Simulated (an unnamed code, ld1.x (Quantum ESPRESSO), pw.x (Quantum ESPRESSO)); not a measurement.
# Cs (bcc): variants of one PAW potential in the solid

- Element: caesium (Cs)
- Generator: ld1.x (Quantum ESPRESSO) 7.5
- Type: PAW
- Functional: PBEsol
- Relativity: scalar-relativistic
- Frozen core: [Kr] 4d10
- Valence charge: 9
- Reference configuration: 5s2 5p6 5d0 6s0.5 6p0 (charge +0.5)
- Partial waves: 5s (bound): rcut 2.35, rcutus 2.65 bohr; 6s (bound): rcut 2.35, rcutus 2.65 bohr; 5p (bound): rcut 2.70, rcutus 3.25 bohr; 6p (bound, empty): rcut 2.70, rcutus 3.25 bohr; 5d (bound, empty): rcut 4.00, rcutus 4.30 bohr; 5d channel at 0.9 Ry: rcut 4.00, rcutus 4.30 bohr
- Local potential: all-electron potential smoothed inside 3.25 bohr (lloc = -2)
- Core correction: Bessel-smoothed model core inside 2.20 bohr
- Augmentation charge: BESSEL, radius 2.30 bohr

Crystal test: bcc Cs in pw.x 7.5, no spin, 8³ k-points, Fermi–Dirac smearing 0.01 Ry, cutoffs set for each file from its atomic test. The reference is all-electron LAPW (unnamed code) with the same functional, mesh and smearing; V0 and B0 come from Birch–Murnaghan fits to the pressures at five volumes. Errors are pseudo minus all-electron; Δ is the rms difference of the E(V) curves that follow from these fits, minima aligned, over ±6 % about the mean V0. Mesh and smearing are coarse, so the numbers serve the comparison and aren't converged zero-temperature values; the lattice is a test structure that the element need not adopt.

All-electron: a0 = 6.009 Å (V0 = 108.50 Å³/atom), B0 = 2.0 GPa.

Base: This is a poor potential for the solid.

```tsv
change	cutoffs (Ry)	pw.x	a0 (Å)	a0 error (%)	B0 error (%)	Δ (meV/atom)	mean pressure error (GPa)
base	40/320	converged	6.048	+0.64	+2.5	0.9	+0.04
waves 5d (bound): rcut 3.46, rcutus 3.66 bohr; 5d channel at 0.9 Ry: rcut 3.46, rcutus 3.66 bohr	40/320	converged	6.017	+0.13	-0.3	0.2	+0.01
waves 5d (bound): rcut 4.00, rcutus 4.40 bohr; 5d channel at 0.9 Ry: rcut 4.00, rcutus 4.40 bohr	40/320	converged	6.012	+0.05	+1.5	0.1	+0.00
waves 5d (bound): rcut 4.00, rcutus 5.26 bohr; 5d channel at 0.9 Ry: rcut 4.00, rcutus 5.26 bohr	40/320	converged	6.009	+0.00	-1.0	0.0	+0.00
waves 5d (bound): rcut 4.00, rcutus 6.06 bohr; 5d channel at 0.9 Ry: rcut 4.00, rcutus 6.06 bohr	40/320	converged	6.048	+0.64	+1.3	0.9	+0.04
```

(1) Give the row for: waves 5d (bound): rcut 2.86, rcutus 3.04 bohr; 5d channel at 0.9 Ry: rcut 2.86, rcutus 3.04 bohr.

Answers

(1) pw.x: failed (cdiaghg: S matrix not positive definite).

Cost: 6 of the runs behind this took 6.8 to 8.7 s of wall time each (median 8.4 s), on one thread of Arm Neoverse V1. The hosts were shared, so the times are rough.
